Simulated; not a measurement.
## YAs: changes ranked by their effect on the gap on the k mesh

```
CELL_PARAMETERS angstrom
0.00000 3.23533 3.23533
3.23533 0.00000 3.23533
3.23533 3.23533 0.00000
ATOMIC_POSITIONS crystal
Y 0.00000 0.00000 0.00000
As 0.25000 0.25000 0.25000
```

Atoms are numbered in the order listed.

The cell was built from the zincblende type and relaxed in the same program, and has space group F-43m; it needn't be a known or the stable phase.

Theory: DFT, PBE, all-electron LAPW, scalar-relativistic.

Sampling and basis: a Γ-centred 9×9×9 k mesh, Fermi–Dirac smearing of 0.03 eV, basis error target 0.5 meV/atom, no spin polarisation.

Semilocal functionals give too small gaps.

In this reference run the gap on the k mesh is 1.64 eV. Each change below is made alone, on the same k mesh, with fractional coordinates held unless an atom is moved; x, y and z are the Cartesian axes.

Task: One change shifts the gap on the k mesh by +0.01 eV. Which?
A. atom 1 (Y) moved by (0.0000, 0.0000, 0.0800) Å
B. volume scaled by 0.96
C. volume scaled by 1.02
D. z strained by +3 % at fixed volume

Result: C. The others give: volume scaled by 0.96, -0.03 eV; atom 1 (Y) moved by (0.0000, 0.0000, 0.0800) Å, -0.07 eV; z strained by +3 % at fixed volume, -0.17 eV.

Timing: 5 timed runs behind this (inputs of 2 atoms) took 21 to 72 s of wall time each (median 38 s), on one thread of Intel Xeon Platinum 8259CL (Skylake/Cascade Lake), where recorded. Some hosts were shared, and the program was a development build.
